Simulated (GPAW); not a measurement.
# Core-hole calculation of the Li K edge in LiF (Griceite, Fm-3m), part 2 of 3

Aim: the dependence of the Li K near-edge features of LiF (Griceite, Fm-3m) on volume.

GPAW 26.7.0; X-ray absorption from dipole matrix elements to empty bands, plane-wave PAW PBE.

So far. Step 2 (The field without a hole): The mesh shows a gap of 9.05 eV, so the hole is first treated in a charged cell, without the excited electron.

### 4. Spectrum with FCH, Li atom 2

The holes are 5.7 Å apart. In GPAW the data set carries the hole's charge, so charge=0 means a charged cell and charge=-1 a neutral one. The excited electron is left out and a uniform background balances the charge. After the field has converged, empty bands are computed with the density fixed and the dipole matrix elements are summed.

The absorber has 6 F at 2.01 Å (octahedral, site symmetry m-3m).

xas.py reads:

```python
import numpy as np
from ase import Atoms
from ase.parallel import parprint, paropen
from gpaw import GPAW, PW, FermiDirac, Mixer, MixerDif, setup_paths
from gpaw.test import gen
setup_paths.insert(0, '.')
gen('Li', name='fch1s', xcname='PBE', corehole=(1, 0, 1), write_xml=True)
from gpaw.mpi import world
world.barrier()

atoms = Atoms('F8Li8',
    cell=[[0, 4.028, 4.028],
     [4.028, 0, 4.028],
     [4.028, 4.028, 0]],
    scaled_positions=[[0.25, 0.25, 0.25],
     [0.25, 0.25, 0.75],
     [0.25, 0.75, 0.25],
     [0.75, 0.25, 0.25],
     [0.25, 0.75, 0.75],
     [0.75, 0.25, 0.75],
     [0.75, 0.75, 0.25],
     [0.75, 0.75, 0.75],
     [0, 0, 0],
     [0, 0, 0.5],
     [0, 0.5, 0],
     [0.5, 0, 0],
     [0, 0.5, 0.5],
     [0.5, 0, 0.5],
     [0.5, 0.5, 0],
     [0.5, 0.5, 0.5]],
    pbc=True)
atoms.calc = calc = GPAW(legacy_gpaw=True, mode=PW(500, force_complex_dtype=True), xc='PBE', setups={8: 'fch1s'},
    kpts={'size': (4, 4, 4), 'gamma': True}, occupations=FermiDirac(0.02),
    charge=0, mixer=Mixer(0.1, 5, 50), maxiter=150,
    convergence={'density': 0.0001, 'eigenstates': 1e-6}, txt='scf.txt')
energy = atoms.get_potential_energy() + calc.get_reference_energy()
ef = calc.get_fermi_level()
out = dict(energy=energy, fermi=ef, forces=atoms.get_forces().tolist())
parprint(f'all-electron energy {energy:.4f} eV, Fermi level {ef:.4f} eV')
ev = np.array([[calc.get_eigenvalues(k, s) for k in range(len(calc.get_ibz_k_points()))] for s in range(calc.get_number_of_spins())])
out['homo'], out['lumo'], out['counts'] = ev[ev < ef].max(), ev[ev > ef].min(), sorted(set((ev < ef).sum((0, 2)).tolist()))
out['filled'] = (ev[:, 0] < ef).sum(1).tolist()

from ase.units import Ha
from gpaw.xas import dipole_matrix_elements
nb = int(calc.get_number_of_electrons() / 2) + 81
top, nb = nb, nb + 8 + nb // 12
nscf = calc.fixed_density(kpts={'size': (5, 5, 5), 'gamma': True}, nbands=nb,
    convergence={'bands': top, 'eigenstates': 5e-3}, maxiter=60, txt='nscf.txt')
cell = atoms.cell.array
ops = [cell.T @ U.T @ np.linalg.inv(cell.T) for U in nscf.wfs.kd.symmetry.op_scc]
filled = [32]  # bands filled in the ground state, by spin
E = np.arange(-6, 34, 0.1)
fwhm = np.interp(E, [4, 25], [0.9, 3.5])
Y, X, zero, highest = 0, 0, 1e9, 1e9
for spin in range(nscf.get_number_of_spins()):
    wfs = nscf.wfs
    mine = wfs.bd.get_slice()  # this rank's bands
    A = dipole_matrix_elements(wfs.setups[8])
    eps = np.zeros((wfs.kd.nibzkpts, nb))
    d = np.zeros((3, A.shape[1], wfs.kd.nibzkpts, nb), complex)
    for kpt in wfs.kpt_u:
        if kpt.s == spin and 8 in kpt.P_ani:
            eps[kpt.k, mine] = kpt.eps_n * Ha
            d[:, :, kpt.k, mine] = (kpt.weight * wfs.nspins / 2) ** 0.5 * np.inner(A, kpt.P_ani[8])
    world.sum(eps)
    world.sum(d)
    T = np.einsum('amkn,bmkn->abkn', d, d.conj()).real
    T = sum(np.einsum('ai,ijkn,bj->abkn', R, T, R) for R in ops) / len(ops)
    empty = np.ones_like(eps, bool) & (np.arange(nb) >= filled[spin])
    zero, highest = min(zero, eps[empty].min()), min(highest, eps[:, top - 1].min())
    lines = [(eps, T, empty)] if spin == 0 else lines + [(eps, T, empty)]
for eps, T, empty in lines:
    f = np.einsum('aakn->akn', T).reshape(3, -1)
    x = eps.ravel() - zero
    w = np.interp(x, E, fwhm) / 2.35482
    g = np.exp(-0.5 * ((E[:, None] - x) / w) ** 2) / (w * (2 * np.pi) ** 0.5)
    Y = Y + (f * empty.ravel()) @ g.T
    X = X + (f * ~empty.ravel()) @ g.T
out.update(E=E.round(2).tolist(), xas=Y.tolist(), xes=X.tolist(), zero=zero, valid=highest - zero, nk=len(eps), nb=nb)
for i in range(0, len(E), 10):
    parprint(f'{E[i]:7.2f}', *(f'{v:10.3e}' for v in Y[:, i]))
import json
with paropen('out.json', 'w') as f:
    json.dump(out, f)
```

The run is started by

```console
$ OMP_NUM_THREADS=1 mpirun -n 4 gpaw python xas.py
```

Numbers of over 12 decimals in the logs are rounded to 6 here.

The log of the run:

```text
Input parameters:
  convergence: {density: 0.0001,
                eigenstates: 1e-06}
  kpts: {gamma: True,
         size: (4, 4, 4)}
  maxiter: 150
  mixer: {backend: pulay,
          beta: 0.1,
          method: separate,
          nmaxold: 5,
          weight: 50}
  mode: {ecut: 500.0,
         force_complex_dtype: True,
         name: pw}
  occupations: {fixmagmom: False,
                name: fermi-dirac,
                width: 0.02}
  setups: {8: fch1s}
  xc: PBE

Initialize ...

[... PAW data sets ...]

Reference energy: -23266.542007  # eV

Spin-paired calculation

[... convergence settings ...]
Symmetries present (total): 48
  [... symmetry matrices ...]

64 k-points: 4 x 4 x 4 Monkhorst-Pack grid + [1/8,1/8,1/8]
8 k-points in the irreducible part of the Brillouin zone
       k-points in crystal coordinates                weights
   0:     0.00000000    0.00000000    0.00000000          1/64
   1:     0.25000000    0.25000000    0.00000000          6/64
   2:     0.25000000    0.25000000    0.25000000          8/64
   3:     0.50000000    0.25000000   -0.25000000          6/64
   4:     0.50000000    0.25000000    0.25000000         12/64
   5:     0.50000000    0.50000000    0.00000000          3/64
   6:     0.50000000    0.50000000    0.25000000         24/64
   7:     0.50000000    0.50000000    0.50000000          4/64

Wave functions: Plane wave expansion
  Cutoff energy: 500.000 eV
  Number of coefficients (min, max): 3287, 3341
  Pulay-stress correction: 0.000000 eV/Ang^3 (de/decut=0.000000)
  Using FFTW library
  Wavefunction extrapolation:
    Improved wavefunction reuse through dual PAW basis

Occupation numbers: Fermi-Dirac:
  width: 0.0200  # eV

Eigensolver
   Davidson(niter=2)

Densities:
  Coarse grid: 30*30*30 grid
  Fine grid: 60*60*60 grid
  Total Charge: 1.000000

Density mixing:
  Method: separate
  Backend: pulay
  Linear mixing parameter: 0.1
  old densities: 5
  Width of damping distribution: 1.1
  Damping of long wavelength oscillations: 50

[... Hamiltonian set-up ...]
Number of atoms: 16
Number of atomic orbitals: 64
Number of bands in calculation: 43
Number of valence electrons: 64
Bands to converge: occupied

... initialized

Initializing position-dependent things.

Density initialized from atomic densities
Creating initial wave functions:
  43 bands from LCAO basis set

                          F
                    F
                     F
               F    Li   F
             Li   F

               Li   F
        Li   F    Li
            Li
             Li
       Li

Atomic positions and initial magnetic moments

Positions:
   0 F      2.014000    2.014000    2.014000    ( 0.0000,  0.0000,  0.0000)
   1 F      4.028000    4.028000    2.014000    ( 0.0000,  0.0000,  0.0000)
   2 F      4.028000    2.014000    4.028000    ( 0.0000,  0.0000,  0.0000)
   3 F      2.014000    4.028000    4.028000    ( 0.0000,  0.0000,  0.0000)
   4 F      6.042000    4.028000    4.028000    ( 0.0000,  0.0000,  0.0000)
   5 F      4.028000    6.042000    4.028000    ( 0.0000,  0.0000,  0.0000)
   6 F      4.028000    4.028000    6.042000    ( 0.0000,  0.0000,  0.0000)
[...]
13 Li     2.014000    4.028000    2.014000    ( 0.0000,  0.0000,  0.0000)
  14 Li     2.014000    2.014000    4.028000    ( 0.0000,  0.0000,  0.0000)
  15 Li     4.028000    4.028000    4.028000    ( 0.0000,  0.0000,  0.0000)

Unit cell:
           periodic     x           y           z      points  spacing
  1. axis:    yes    0.000000    4.028000    4.028000    30     0.1550
  2. axis:    yes    4.028000    0.000000    4.028000    30     0.1550
  3. axis:    yes    4.028000    4.028000    0.000000    30     0.1550

  Lengths:   5.696452   5.696452   5.696452
  Angles:   60.000000  60.000000  60.000000

Effective grid spacing dv^(1/3) = 0.1692

iter:   1   -90.041854
iter:   2   -89.670583   -1.65  -1.20
iter:   3   -89.327153   -1.29  -1.26
iter:   4   -89.654879   -1.77  -1.45
iter:   5   -89.505075   -1.51  -1.80
iter:   6   -89.480114   -3.26  -2.29
iter:   7   -89.479544c  -4.25  -2.93
iter:   8   -89.479903c  -4.64  -3.20
iter:   9   -89.479779c  -3.92  -3.22
iter:  10   -89.479614c  -5.50  -3.31
iter:  11   -89.479597c  -5.17  -3.71
iter:  12   -89.479595c  -6.56c -4.09c

Converged after 12 iterations.

Dipole moment: (0.000000, 0.000000, -0.000000) |e|*Ang

Energy contributions relative to reference atoms: (reference = -23266.542007)

Kinetic:        +67.914892
Potential:      -85.187598
External:        +0.000000
XC:             -74.110807
Entropy (-ST):   -0.000000
Local:           +1.903918
SIC:             +0.000000
--------------------------
Free energy:    -89.479595
Extrapolated:   -89.479595

Showing only first 2 kpts
 Kpt  Band  Eigenvalues  Occupancy
  0    30     -0.29506    2.00000
  0    31     -0.29506    2.00000
  0    32      7.80448    0.00000
  0    33      9.08713    0.00000

  1    30     -0.37125    2.00000
  1    31     -0.37075    2.00000
  1    32      8.38925    0.00000
[...]
Fermi level: 2.74912

Gap: 8.100 eV
Transition (v -> c):
  (s=0, k=0, n=31, [0.00, 0.00, 0.00]) -> (s=0, k=0, n=32, [0.00, 0.00, 0.00])
No difference between direct/indirect transitions

Forces in eV/Ang:
  0 F    -0.00000   -0.00000    0.00000
  1 F    -0.00000   -0.00000   -1.51053
  2 F    -0.00000   -1.51053   -0.00000
  3 F    -1.51053   -0.00000    0.00000
  4 F     1.51053   -0.00000   -0.00000
  5 F    -0.00000    1.51053    0.00000
  6 F    -0.00000   -0.00000    1.51053
[...]
13 Li    0.00000    0.00000    0.00000
 14 Li    0.00000    0.00000    0.00000
 15 Li    0.00000    0.00000    0.00000
Scalar-relativistic atomic PBE calculation for Li (Lithium, Z=3)
Core hole in 1s state (1s occupation: 1.0)
300 radial gridpoints.
|------------------------------------------------|
|------------------------------------------------|
[... the atom generator's iteration count ...]

Energy contributions:
-------------------------
Kinetic:       +4.912696
XC:            -0.957647
Potential:     -8.893459
-------------------------
Total:         -4.938410

state      eigenvalue         ekin         rmax
-----------------------------------------------
1s^1.0 :    -3.159779     4.281063        0.337
2s^1.0 :    -0.455748     0.631633        2.136
2p^0.0 :    -0.371637     0.561325        1.929
-----------------------------------------------
(units: Bohr and Hartree)

Generating PAW setup
Kinetic energy of the core from tauc = 4.281643
Cutoffs:
rc(s)=2.000
rc(p)=2.000
rc(d)=2.000
rc(vbar)=1.800
rc(comp)=2.000
rc(nct)=2.000

Kinetic energy of the core states: 4.281063
Charge: 1.0
Core electrons: 1.0
Valence electrons: 1.0
Pseudo-core charge: 0.037699
Shape function alpha=2.500
Pseudo-electron charge 1.065086
state    eigenvalue         norm
--------------------------------
2s(1) :    -0.455748     1.027388
*s    :     0.544252
2p(0) :    -0.371637     0.945749
*p    :     0.628363
*d    :     0.000000
--------------------------------

Diagonalizing with gridspacing h=0.050

state   all-electron     PAW
-------------------------------
2s:      -0.455748    -0.455768
2p:      -0.371637    -0.371747
*d:                   -0.094387
*f:                   -0.020949
-------------------------------
all-electron energy -23356.0216 eV, Fermi level 2.7491 eV
[...]
31.00  6.154e-04  6.154e-04  6.154e-04
  32.00  6.449e-04  6.449e-04  6.449e-04
  33.00  7.820e-04  7.820e-04  7.820e-04
```

Wall time 27 s (4 MPI ranks of Arm Neoverse V2, shared host); peak memory 0.27 GiB; 1.8 min of CPU time.

The Li K spectrum, Li atom 2, full core hole (charged cell) (energy from the lowest empty level; intensity scaled to a mean of 1 over the first 20 eV):

| E (eV) | intensity |
| --- | --- |
| -2.0 | 0.00 |
| -1.0 | 0.00 |
| 0.0 | 0.02 |
| 1.0 | 1.06 |
| 2.0 | 6.15 |
| 3.0 | 1.28 |
| 4.0 | 0.51 |
| 5.0 | 1.92 |
| 6.0 | 1.40 |
| 7.0 | 0.49 |
| 8.0 | 1.98 |
| 9.0 | 2.22 |
| 10.0 | 0.61 |
| 11.0 | 0.15 |
| 12.0 | 0.13 |
| 13.0 | 0.15 |
| 14.0 | 0.17 |
| 15.0 | 0.20 |
| 16.0 | 0.23 |
| 17.0 | 0.28 |
| 18.0 | 0.31 |
| 19.0 | 0.32 |
| 20.0 | 0.31 |
| 21.0 | 0.28 |
| 22.0 | 0.27 |
| 23.0 | 0.29 |
| 24.0 | 0.37 |
| 25.0 | 0.48 |
| 26.0 | 0.56 |
| 27.0 | 0.56 |
| 28.0 | 0.47 |
| 29.0 | 0.34 |

Main maxima below 24 eV (height): 2.2 eV (6.35), 5.2 eV (1.98) and 8.6 eV (2.64). A K edge sees empty p states on the absorber.

The hole costs E(hole) − E(ground) = 54.34 eV, and the lowest empty level of the hole cell on the spectrum's mesh lies at 7.80 eV, which puts the zero at 62.15 eV. One term is added: -3.34 eV, since the hole is spin-paired here and a spin-polarised one costs that much less in the free atom (computed apart). The photon energy is then 58.81 eV. The tabulated edge of the element is 54.7 eV. The functional and the charged cell's background leave an error of a few eV in such absolute values.

### 5. Supercell without a hole, the energy reference

The cell changes for the next run, so it gets a reference energy of its own.

The cell differs from the one that the last finished run ended in (a 5.696 → 5.580 Å, b 5.696 → 5.580 Å, c 5.696 → 5.580 Å).

scf.py reads:

```python
import numpy as np
from ase import Atoms
from ase.parallel import parprint, paropen
from gpaw import GPAW, PW, FermiDirac, Mixer, MixerDif, setup_paths
from gpaw.test import gen
setup_paths.insert(0, '.')
gen('Li', name='nch1s', xcname='PBE', corehole=(1, 0, 0), write_xml=True)
from gpaw.mpi import world
world.barrier()

atoms = Atoms('F8Li8',
    cell=[[0, 3.94577285, 3.94577285],
     [3.94577285, 0, 3.94577285],
     [3.94577285, 3.94577285, 0]],
    scaled_positions=[[0.25, 0.25, 0.25],
     [0.25, 0.25, 0.75],
     [0.25, 0.75, 0.25],
     [0.75, 0.25, 0.25],
     [0.25, 0.75, 0.75],
     [0.75, 0.25, 0.75],
     [0.75, 0.75, 0.25],
     [0.75, 0.75, 0.75],
     [0, 0, 0],
     [0, 0, 0.5],
     [0, 0.5, 0],
     [0.5, 0, 0],
     [0, 0.5, 0.5],
     [0.5, 0, 0.5],
     [0.5, 0.5, 0],
     [0.5, 0.5, 0.5]],
    pbc=True)
atoms.calc = calc = GPAW(legacy_gpaw=True, mode=PW(500, force_complex_dtype=True), xc='PBE', setups={8: 'nch1s'},
    kpts={'size': (4, 4, 4), 'gamma': True}, occupations=FermiDirac(0.02),
    charge=0, mixer=Mixer(0.1, 5, 50), maxiter=150,
    convergence={'density': 0.0001, 'eigenstates': 1e-6}, txt='scf.txt')
energy = atoms.get_potential_energy() + calc.get_reference_energy()
ef = calc.get_fermi_level()
out = dict(energy=energy, fermi=ef, forces=atoms.get_forces().tolist())
parprint(f'all-electron energy {energy:.4f} eV, Fermi level {ef:.4f} eV')
ev = np.array([[calc.get_eigenvalues(k, s) for k in range(len(calc.get_ibz_k_points()))] for s in range(calc.get_number_of_spins())])
out['homo'], out['lumo'], out['counts'] = ev[ev < ef].max(), ev[ev > ef].min(), sorted(set((ev < ef).sum((0, 2)).tolist()))
out['filled'] = (ev[:, 0] < ef).sum(1).tolist()
import json
with paropen('out.json', 'w') as f:
    json.dump(out, f)
```

The run is started by

```console
$ OMP_NUM_THREADS=1 mpirun -n 4 gpaw python scf.py
```

The log of the run:

```text
Input parameters:
  convergence: {density: 0.0001,
                eigenstates: 1e-06}
  kpts: {gamma: True,
         size: (4, 4, 4)}
  maxiter: 150
  mixer: {backend: pulay,
          beta: 0.1,
          method: separate,
          nmaxold: 5,
          weight: 50}
  mode: {ecut: 500.0,
         force_complex_dtype: True,
         name: pw}
  occupations: {fixmagmom: False,
                name: fermi-dirac,
[...]
--------------------------------
2s(1) :    -0.105634     0.996748
*s    :     0.894366
2p(0) :    -0.040062     0.995801
*p    :     0.959938
*d    :     0.000000
--------------------------------

Diagonalizing with gridspacing h=0.050

state   all-electron     PAW
-------------------------------
2s:      -0.105634    -0.105613
2p:      -0.040062    -0.039956
*d:                    0.026585
*f:                    0.060870
-------------------------------
all-electron energy -23410.0552 eV, Fermi level 3.4044 eV
[key lines of the parts left out:]
Converged after 10 iterations.
Dipole moment: (-0.000000, -0.000000, -0.000000) |e|*Ang
Free energy:    -75.106340
Fermi level: 3.40442
```

The job ended after 9 s (4 MPI ranks; peak memory 0.26 GiB; 36 s of CPU time).

Reference energy: -23410.055 eV with the cores included.

### 6. Spectrum with FCH, Li atom 2

Shorter bonds are expected to push antibonding states and scattering resonances up, and longer ones down; the cell is scaled to test that.

Changed against the first core-hole run: volume scale from 1 to 0.94.

xas.py: that of step 4 with these lines changed.

```diff
@@ -11,5 +11,5 @@
 atoms = Atoms('F8Li8',
-    cell=[[0, 4.028, 4.028],
-     [4.028, 0, 4.028],
-     [4.028, 4.028, 0]],
+    cell=[[0, 3.94577285, 3.94577285],
+     [3.94577285, 0, 3.94577285],
+     [3.94577285, 3.94577285, 0]],
     scaled_positions=[[0.25, 0.25, 0.25],
@@ -45,3 +45,3 @@
 from gpaw.xas import dipole_matrix_elements
-nb = int(calc.get_number_of_electrons() / 2) + 81
+nb = int(calc.get_number_of_electrons() / 2) + 76
 top, nb = nb, nb + 8 + nb // 12
```

The run is started by

```console
$ OMP_NUM_THREADS=1 mpirun -n 4 gpaw python xas.py
```

The log of the run:

```text
Input parameters:
  convergence: {density: 0.0001,
                eigenstates: 1e-06}
  kpts: {gamma: True,
         size: (4, 4, 4)}
  maxiter: 150
  mixer: {backend: pulay,
          beta: 0.1,
          method: separate,
          nmaxold: 5,
          weight: 50}
  mode: {ecut: 500.0,
         force_complex_dtype: True,
         name: pw}
  occupations: {fixmagmom: False,
                name: fermi-dirac,
[...]
*p    :     0.628363
*d    :     0.000000
--------------------------------

Diagonalizing with gridspacing h=0.050

state   all-electron     PAW
-------------------------------
2s:      -0.455748    -0.455768
2p:      -0.371637    -0.371747
*d:                   -0.094387
*f:                   -0.020949
-------------------------------
all-electron energy -23356.3868 eV, Fermi level 3.4315 eV
[...]
32.00  5.408e-04  5.408e-04  5.408e-04
  33.00  5.774e-04  5.774e-04  5.774e-04
[key lines of the parts left out:]
Converged after 12 iterations.
Dipole moment: (-0.000000, -0.000000, -0.000000) |e|*Ang
Free energy:    -89.844786
Fermi level: 3.43150
```

Elapsed: 25 s, on 4 MPI ranks; peak memory 0.26 GiB.

| E (eV) | first run | this run |
| --- | --- | --- |
| -2.0 | 0.00 | 0.00 |
| -1.0 | 0.00 | 0.00 |
| 0.0 | 0.02 | 0.03 |
| 1.0 | 1.06 | 1.60 |
| 2.0 | 6.15 | 6.10 |
| 3.0 | 1.28 | 0.92 |
| 4.0 | 0.51 | 0.53 |
| 5.0 | 1.92 | 1.85 |
| 6.0 | 1.40 | 1.45 |
| 7.0 | 0.49 | 0.44 |
| 8.0 | 1.98 | 1.90 |
| 9.0 | 2.22 | 2.34 |
| 10.0 | 0.61 | 0.67 |
| 11.0 | 0.15 | 0.16 |
| 12.0 | 0.13 | 0.13 |
| 13.0 | 0.15 | 0.15 |
| 14.0 | 0.17 | 0.17 |
| 15.0 | 0.20 | 0.19 |
| 16.0 | 0.23 | 0.21 |
| 17.0 | 0.28 | 0.25 |
| 18.0 | 0.31 | 0.29 |
| 19.0 | 0.32 | 0.31 |
| 20.0 | 0.31 | 0.31 |
| 21.0 | 0.28 | 0.28 |
| 22.0 | 0.27 | 0.25 |
| 23.0 | 0.29 | 0.25 |
| 24.0 | 0.37 | 0.29 |
| 25.0 | 0.48 | 0.38 |
| 26.0 | 0.56 | 0.48 |
| 27.0 | 0.56 | 0.54 |
| 28.0 | 0.47 | 0.51 |
| 29.0 | 0.34 | 0.41 |

Against the first run the r.m.s. difference is 11 %. The highest intensity below 16 eV goes from 2.2 eV (6.35) to 2.1 eV (6.15).

The photon energy of the zero moves by +0.33 eV.

### 7. Reference energy of the supercell

The cell changes for the next run, so it gets a reference energy of its own.

The cell differs from the one that the last finished run ended in (a 5.580 → 5.639 Å, b 5.580 → 5.639 Å, c 5.580 → 5.639 Å).

scf.py: that of step 5 with these lines changed.

```diff
@@ -11,5 +11,5 @@
 atoms = Atoms('F8Li8',
-    cell=[[0, 3.94577285, 3.94577285],
-     [3.94577285, 0, 3.94577285],
-     [3.94577285, 3.94577285, 0]],
+    cell=[[0, 3.98731035, 3.98731035],
+     [3.98731035, 0, 3.98731035],
+     [3.98731035, 3.98731035, 0]],
     scaled_positions=[[0.25, 0.25, 0.25],
```

The run is started by

```console
$ OMP_NUM_THREADS=1 mpirun -n 4 gpaw python scf.py
```

The log of the run:

```text
Input parameters:
  convergence: {density: 0.0001,
                eigenstates: 1e-06}
  kpts: {gamma: True,
         size: (4, 4, 4)}
  maxiter: 150
  mixer: {backend: pulay,
          beta: 0.1,
          method: separate,
          nmaxold: 5,
          weight: 50}
  mode: {ecut: 500.0,
         force_complex_dtype: True,
         name: pw}
  occupations: {fixmagmom: False,
                name: fermi-dirac,
[...]
--------------------------------
2s(1) :    -0.105634     0.996748
*s    :     0.894366
2p(0) :    -0.040062     0.995801
*p    :     0.959938
*d    :     0.000000
--------------------------------

Diagonalizing with gridspacing h=0.050

state   all-electron     PAW
-------------------------------
2s:      -0.105634    -0.105613
2p:      -0.040062    -0.039956
*d:                    0.026585
*f:                    0.060870
-------------------------------
all-electron energy -23410.2399 eV, Fermi level 3.0478 eV
[key lines of the parts left out:]
Converged after 10 iterations.
Dipole moment: (-0.000000, -0.000000, -0.000000) |e|*Ang
Free energy:    -75.290994
Fermi level: 3.04781
```

Run time: 8.9 s. Hardware: 4 MPI ranks; peak memory 0.26 GiB.

Reference energy: -23410.240 eV with the cores included.

(Part 2 of 3 ends here.)

[Banner, clock and machine lines of the logs are left out without a mark of their own.]

[Logs are printed without paths, hosts, clocks, repeated set-up lines and the standing remarks that a program may print on its own settings, such as how far it seeks lower states.]

[Hosts, paths, dates, database ids (printed as entryN), source tags and the programs' standing remarks are cut or masked in the printed files.]

[Lists of maxima count a maximum above −3 eV only where it reaches 4 % of the highest in the window and stands out from its surroundings by 2 % of it (1.5 % where it reaches 55 %); shoulders and weaker maxima are passed over, and of the rest the first, up to two pre-edge ones and the few strongest are named.]
